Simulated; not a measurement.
CsCl, one cell by several methods

```xyz
4
Lattice="5.9662 0.0000 0.0000 -2.9831 5.1669 0.0000 0.0000 0.0000 7.0168" Properties=species:S:1:pos:R:3 pbc="T T T"
Cs    0.0000    3.4446   -0.4346
Cs    2.9831    1.7223    3.0739
Cl    0.0000    3.4446    3.0729
Cl    2.9831    1.7223    6.5813
```

Atom numbers follow the list: Cs1, Cs2, Cl3, Cl4.

The conventional cell has a = 5.966 Å, b = 5.966 Å, c = 7.017 Å, α = 90.00°, β = 90.00°, γ = 120.00°. Cs (atom 1) is surrounded by 5 Cl at 3.44 to 3.51 Å. Around Cl (atom 3) lie 5 Cs at 3.44 to 3.51 Å.

The cell was built from the wurtzite type and relaxed in the same program, and has space group P6_3/mmc; it needn't be a known or the stable phase. The relaxation left the symmetry of that type.

No spin–orbit coupling, which matters for the heavy atoms here.

Levels of theory: DFT, PBE, PAW with the program's default frozen-core files, scalar-relativistic; DFT, PBE, all-electron PAW with datasets made for the crystal, scalar-relativistic; DFT, PBE, all-electron LAPW, scalar-relativistic.

For PAW: a Γ-centred 8×8×5 k mesh, Fermi–Dirac smearing of 0.03 eV, cutoff 420 eV, no spin polarisation. The crystal-made all-electron datasets (AE datasets) take a cutoff of 180 eV at this cell. LAPW targets a basis error of 1 meV/atom. The runs share mesh, smearing and spin set-up. Plane-wave (PAW) pressures include the program's estimate of the Pulay term.

Stress and pressure are positive in compression.

Spin–orbit coupling is left out, which moves gradients at and beside heavy atoms by some per cent and at worst by a factor of two.

Levels count from the top of the valence band.

```
                             quantity     PAW  AE datasets    LAPW
                       pressure (GPa)    0.01         0.01    0.01
                        band gap (eV)   4.481        4.481   4.481
       highest filled level at A (eV)  -0.247       -0.247  -0.247
         lowest empty level at A (eV)   5.471        5.471   5.471
       highest filled level at L (eV)  -0.099       -0.099  -0.099
         lowest empty level at L (eV)   6.127        6.127   6.127
field gradient Vzz at Cs1 (10²¹ V/m²)   -1.77        -1.77       –
```

Timing: 3 timed runs behind this (inputs of 4 atoms) needed 41 to 65 s of wall time each, on one thread (processor not recorded). The program was a development build.
